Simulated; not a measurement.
The elements of this relaxed trial crystal are hidden behind letters.

```
lattice vectors (Å)
   5.1783    0.0000    0.0000
  -2.5891    4.4845    0.0000
   0.0000    0.0000    9.8193
fractional positions
X 0.7681 0.3840 0.0833
X 0.6160 0.3840 0.4167
X 0.3840 0.7681 0.2500
X 0.6160 0.2319 0.7500
X 0.2319 0.6160 0.5833
X 0.3840 0.6160 0.9167
Z 0.5988 0.1976 0.2500
Z 0.1976 0.5988 0.0833
Z 0.4012 0.5988 0.4167
Z 0.8024 0.4012 0.5833
Z 0.5988 0.4012 0.9167
Z 0.4012 0.8024 0.7500
```

Theory: DFT PBE, scalar-relativistic, plane waves, PAW. Settings of the last relaxation (12-atom cell): 420 eV, 6×6×4 k points, Gaussian smearing of 0.02 eV, no spin polarisation.

```
Space group                               : P6_122 (No. 178)
Conventional cell                         : a = 5.178 Å, c = 9.819 Å
Volume per atom                           : 19.00 Å³
Density                                   : 3.56 g/cm³
Energy over the elements                  : −1.137 eV/atom
Gap on the 6×6×4 mesh of the 12-atom cell : 0.91 eV
```

Energies are uncorrected and count from the elements' standard states at the same level.

Task: X is a d-block element of period 4 and Z is a p-block element of period 2. Which elements are they?

Result: X = Zn, Z = O, so the formula is ZnO. Density times volume gives a mean mass of 3.56 × 19.00/1.6605 = 40.7 u per atom, and this set has 40.7 u. Among the elements that the hints allow, noble gases aside, only these give it. Zn has 3 O at 1.88–1.93 Å; O is surrounded by 3 Zn at 1.88–1.93 Å.

Kohn–Sham gaps at this level usually fall short of measured ones. A later test with randomly moved atoms led to a structure 197 meV/atom lower, so this end is a saddle point or a shallow minimum.

Wall time of the runs with 12 atoms in the input, where recorded: PBE single point, 16 s; PBE cell relaxation (2 runs), 2.2 to 3.6 min each. They ran on one thread of Intel Xeon Platinum 8259CL (Skylake/Cascade Lake). Launch command: `dft run input.yaml --threads 1 --pin off --max-ram 2560MiB --backend cpu --events-out ev --progress --plain --runs-dir out`. The times give a sense of scale, and aren't a controlled comparison. The hosts were shared, so the times are rough. The program was a development build.
